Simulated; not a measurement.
Li: energy change per atom and pressure as volume scale varies

All results are calculated. Plane-wave DFT, scalar-relativistic PAW made under PBE with cores redone for the functional, no dispersion; the given relaxed cell is scaled uniformly, energy at zero smearing counts from the unscaled cell, pressure at the given Fermi-Dirac smearing is positive in compression.

The cell before it is scaled or strained (space group P6_3/mmc, No. 194):
```
CELL_PARAMETERS angstrom
3.05930 0.00000 0.00000
-1.52970 2.64950 0.00000
0.00000 0.00000 9.96860
ATOMIC_POSITIONS crystal
Li 0.00000 0.00000 0.00000
Li 0.00000 0.00000 0.50000
Li 0.33333 0.66667 0.25000
Li 0.66667 0.33333 0.75000
```

Settings of every row: spin polarised no; functional PBE; wave cutoff 420 eV; smearing width 0.1 eV; k mesh 16x16x5.

Atom starting moment: 0 on all atoms.

Limits: the cell comes from a prototype or a list of computed structures and needn't be the stable phase.

```
row  volume scale  V (Å³/atom)  energy change per atom (meV)  pressure (GPa)
  1          0.88       17.776                         15.23            2.22
  2          0.92       18.584                          6.38            1.36
  3          0.96       19.392                          1.51            0.63
  4          1.04       21.008                             ?               ?
  5          1.08       21.816                          4.95           -0.91
  6          1.12       22.624                          10.6           -1.28
```

Question: what energy change per atom and pressure should row 4 give?

Worked fit of energy change per atom. Take u = (V_r/V)^(2/3) − 1 with V_r = 19.392 Å³ an atom, which is twice the finite (Eulerian) strain; such expansions in the strain, on which the Birch-Murnaghan equation of state is built, carry the rest volume and the bulk modulus. The shown rows have u = 0.05972, 0.02878, 0, -0.07552, -0.09766. Least squares give energy change per atom = 1.503 + 108.02 × u + 2052.4 × u² meV; a straight line predicts inner rows, each left out in turn, worse (root mean square 5.4 against 0.12 meV). The rows lie off it by -0.04, 0.07, 0.01, -0.10, 0.07 (root mean square 0.066 meV). The withheld row has u = -0.05196, so the fit gives 1.503 + 108.02 × (-0.05196) + 2052.4 × (-0.05196)² = 1.43 meV.

The calculation gave 1.29 meV. The fit lies 0.14 meV (11 % of the value, 1 % of the column's range) above it; its largest miss of a shown row is 0.10 meV.

Worked fit of pressure. Take u = (V_r/V)^(2/3) − 1 with V_r = 19.392 Å³ an atom, which is twice the finite (Eulerian) strain; such expansions in the strain, on which the Birch-Murnaghan equation of state is built, carry the rest volume and the bulk modulus. The shown rows have u = 0.05972, 0.02878, 0, -0.07552, -0.09766. Least squares give pressure = 0.634 + 23.89 × u + 44.4 × u² GPa; a straight line predicts inner rows, each left out in turn, worse (root mean square 0.12 against 0.0095 GPa). The rows lie off it by 0.00, 0.00, 0.00, 0.01, 0.00. The pressure vanishes at u = -0.0280, or V = 20.24 Å³ an atom, and there the bulk modulus at fixed shape and fractions is B = −V dP/dV = (2/3)(1 + u) dP/du = 13.9 GPa. Letting shape and atoms relax would as a rule lower it, by much in layered, chain or molecular crystals. The withheld row has u = -0.05196, so the fit gives 0.634 + 23.89 × (-0.05196) + 44.4 × (-0.05196)² = -0.49 GPa.

The calculation gave -0.48 GPa. The fit lies 0.01 GPa (0.29 % of the column's range) below it, one unit of the last digit.

Cost: 7 timed runs behind this (PBE equation of state; inputs of 4 atoms) needed 4.5 to 6.2 s of wall time each (median 5.7 s), on one thread (processor not recorded). The program was a development build.
